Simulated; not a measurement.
Computed with DFT PBE, scalar-relativistic, plane waves, PAW. Settings: cutoff 420 eV, Γ-centred meshes spaced at most about 0.3 Å⁻¹, and about 0.25 Å⁻¹ or finer for metals (2π included), Gaussian smearing. No spin polarisation.

These are static total energies at zero pressure.

Question: Order these relaxed structures of Cu4Sn3 by energy, lowest first, with the energy over the lowest of them.
A.

```
Cu Sn
1.0
    -3.99592    3.99592    3.99592
     3.99592   -3.99592    3.99592
     3.99592    3.99592   -3.99592
Cu Sn
8 6
Direct
  0.50000 0.00000 0.31234
  0.00000 0.31234 0.50000
  0.31234 0.50000 0.00000
  0.18766 0.18766 0.18766
  0.81234 0.50000 0.00000
  0.00000 0.81234 0.50000
  0.68766 0.68766 0.68766
  0.50000 0.00000 0.81234
  0.37500 0.25000 0.62500
  0.62500 0.37500 0.25000
  0.87500 0.12500 0.75000
  0.12500 0.75000 0.87500
  0.75000 0.87500 0.12500
  0.25000 0.62500 0.37500
```

B.

```
Cu Sn
1.0
     7.44282    0.00000    0.00000
    -3.72141    6.44567    0.00000
     0.00000    0.00000    5.27183
Cu Sn
8 6
Direct
  0.00000 0.35317 0.25212
  0.00000 0.35317 0.74788
  0.64683 0.64683 0.74788
  0.64683 0.64683 0.25212
  0.35317 0.00000 0.25212
  0.35317 0.00000 0.74788
  0.66667 0.33333 0.00000
  0.33333 0.66667 0.00000
  0.28707 0.28707 0.00000
  0.00000 0.71293 0.00000
  0.71293 0.00000 0.00000
  0.66667 0.33333 0.50000
  0.33333 0.66667 0.50000
  0.00000 0.00000 0.50000
```

Answer: B (0 meV/atom), A (106 meV/atom). Forms: B P-62m; A I-43d. Counting all near atoms (those within 1.25 times the shortest distance at each site; a plus sign parts nearer from farther groups; a slash parts the counts of unlike sites): B has Cu 10/11, Sn 8/6+6; A has Cu 9, Sn 8. Both come from invented guesses.

Cells relaxed within their symmetry can be saddle points. Some candidate types were left out of the draw beforehand, so a known form may be missing.
